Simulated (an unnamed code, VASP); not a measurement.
# Two plane-wave programs on SnTe2

```xyz
3
Lattice="0.0000 3.5514 3.5514 3.5514 0.0000 3.5514 3.5514 3.5514 0.0000" Properties=species:S:1:pos:R:3 pbc="T T T"
Sn    0.0000    0.0000    0.0000
Te    1.7757    1.7757    1.7757
Te    5.3271    5.3271    5.3271
```

Alike in both runs: task relaxation of cell and atoms; functional PBE; k mesh 4 × 4 × 4; occupations gaussian, width 0.1 eV; no spin polarisation.

```csv
,VASP,unnamed code
version,VASP 6.6.1,unnamed code
potentials or method,"VASP PAW PBE potentials, release 64 (Sn_d, Te)","scalar-relativistic, plane waves, PAW"
plane-wave cutoff (eV),600,420
valence electrons in the cell,26,46
```

|  | VASP | unnamed code | unnamed code less VASP |
| --- | --- | --- | --- |
| gap on the k mesh at the Fermi level, each at its own relaxed structure (eV) | none | none | - |
| relaxed volume (Å³/atom) | 34.57 | 34.44 | -0.128 |
| relaxed cell length with the largest relative difference (Å) | 5.274 | 5.267 | -0.0065 |
| energy change over the relaxation (meV/atom) | -94 | -95 | -0.6 |

A gap of «none» marks a metal or a gap that the smearing closes. The two sets of potentials don't hold the same shells in valence.

Caveats: the k mesh is coarse (spacing up to 0.38 Å⁻¹), so the values aren't converged; the volume moved by over 15 % (VASP). Spin-orbit coupling is left out, which matters for the levels of Te.

How long it took:

|  | VASP | unnamed code |
| --- | --- | --- |
| wall time | not given | 2.6 s |
| run on | 1 core | 1 thread |
| processor | AMD EPYC 7R43 (Zen 3) | Intel Xeon 6975P-C (Granite Rapids) |
| launch command | `mpirun -np 1 vasp_std > vasp.out` | `dft run input.yaml --threads 1 --pin off --max-ram 2560MiB --backend cpu --events-out ev --progress --plain --runs-dir out` |

Each time is that of a single run on a shared host, so it is rough. The unnamed code's time covers its whole relaxation, of 3 steps. The unnamed code was a development build. These times show the scale of the cost.
